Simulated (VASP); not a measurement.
Crystal: LaSb.

```
CELL_PARAMETERS angstrom
0.00000 3.61071 3.61071
3.61071 0.00000 3.61071
3.61071 3.61071 0.00000
ATOMIC_POSITIONS crystal
La 0.00000 0.00000 0.00000
Sb 0.50000 0.50000 0.50000
```

The cell was built by a generator and needn't be a form met in nature.

```yaml
Program: VASP 6.6.1
Task: relaxation of cell and atoms
Functional: PBE
Potentials_or_basis: VASP PAW PBE potentials, release 64 (La, Sb)
Cutoff: 600 eV
k_mesh: 6 × 6 × 6
Occupations: fermi-dirac, width 0.02 eV
Spin: no spin polarisation
```

At the start: pressure -8.2 GPa; volume 47.07 Å³/atom.

Question: Where does the relaxation end?

Answer: Over 3 steps the energy falls by 398.5 meV/atom and the volume is 35.13 Å³/atom (-25.4 %); space group Fm-3m (No. 225, to 0.05 Å).

The path:
```tsv
step	energy change (eV)	largest force (eV/Å)	pressure (GPa)	volume (Å³)
1	0.0000	0.0000	-8.25	94.15
2	-0.7193	0.0000	5.05	64.85
3	-0.7969	0.0000	-0.01	70.25
```

Final structure:
```cif
data_structure
_symmetry_space_group_name_H-M 'P 1'
_symmetry_Int_Tables_number 1
_cell_length_a 4.6316
_cell_length_b 4.6316
_cell_length_c 4.6316
_cell_angle_alpha 60.000
_cell_angle_beta 60.000
_cell_angle_gamma 60.000
_cell_volume 70.25
loop_
_atom_site_label
_atom_site_type_symbol
_atom_site_fract_x
_atom_site_fract_y
_atom_site_fract_z
_atom_site_occupancy
La1 La 0.00000 0.00000 0.00000 1
Sb1 Sb 0.50000 0.50000 0.50000 1
```

Caveat: the volume moved by over 15 % at a fixed basis, so the end points are rough.

Run time: the PBE cell relaxation behind this (2 atoms in its input) took 3.8 min (wall time) on one MPI rank of Intel Xeon Platinum 8259CL (Skylake/Cascade Lake). Launch command: `mpirun -np 1 vasp_std > vasp.out`. The host was shared with other jobs, which can slow a run.
